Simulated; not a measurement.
Theory: DFT PBE, scalar-relativistic, plane waves, PAW. Settings: cutoff 420 eV, Γ-centred meshes spaced at most about 0.3 Å⁻¹, and about 0.25 Å⁻¹ or finer for metals (2π included), Gaussian smearing. No spin polarisation.

Temperature and zero-point effects are left out.

Two relaxed structures of Zn3CuS4:

A.

```xyz
8
Lattice="5.3879 0.0000 0.0000 0.0000 5.3879 0.0000 0.0000 0.0000 5.3879" Properties=species:S:1:pos:R:3 pbc="T T T"
Zn    2.6940    2.6940    0.0000
Zn    2.6940    0.0000    2.6940
Zn    0.0000    2.6940    2.6940
Cu    0.0000    0.0000    0.0000
S     4.0625    4.0625    1.3254
S     4.0625    1.3254    4.0625
S     1.3254    4.0625    4.0625
S     1.3254    1.3254    1.3254
```

B.

```xyz
8
Lattice="5.4891 0.0000 0.0000 0.0000 5.4891 0.0000 0.0000 0.0000 5.4891" Properties=species:S:1:pos:R:3 pbc="T T T"
Zn    0.0000    0.0000    2.7445
Zn    0.0000    2.7445    0.0000
Zn    2.7445    0.0000    0.0000
Cu    0.0000    0.0000    0.0000
S     1.3711    1.3711    1.3711
S     1.3711    4.1179    4.1179
S     4.1179    1.3711    4.1179
S     4.1179    4.1179    1.3711
```

**Question.** Which form is favoured at zero pressure, and by what margin per atom?

**Answer.** A is lower, by 148 meV/atom. A has Zn and Cu ordered on zinc blende sites, space group P-43m (No. 215), 19.6 Å³/atom and no gap on its mesh; B has space group P-43m (No. 215), 20.7 Å³/atom and no gap. The denser one is the lower, and pressure would at first widen the difference. In A, around Zn lie 4 S at 2.35 Å; Cu is surrounded by 4 S at 2.30 Å; S is surrounded by 1 Cu at 2.30 Å and 3 Zn at 2.35 Å. In B, around Zn lie 4 S at 2.38 Å and 2 Cu at 2.74 Å; Cu has 4 S at 2.37 Å and 6 Zn at 2.74 Å; S is surrounded by 1 Cu at 2.37 Å and 3 Zn at 2.38 Å. Both come from invented guesses.

In P-43m at 19.6 Å³/atom, P-43m at 20.7 Å³/atom an odd number of electrons in the primitive cell allows no gap without spin; a larger cell or a magnetic state could open one. A magnetic state wasn't ruled out in cells without spin, among them P-43m at 19.6 Å³/atom, P-43m at 20.7 Å³/atom. No Hubbard U is applied to the 3d shell of Cu. Cells relaxed within their symmetry can be saddle points.
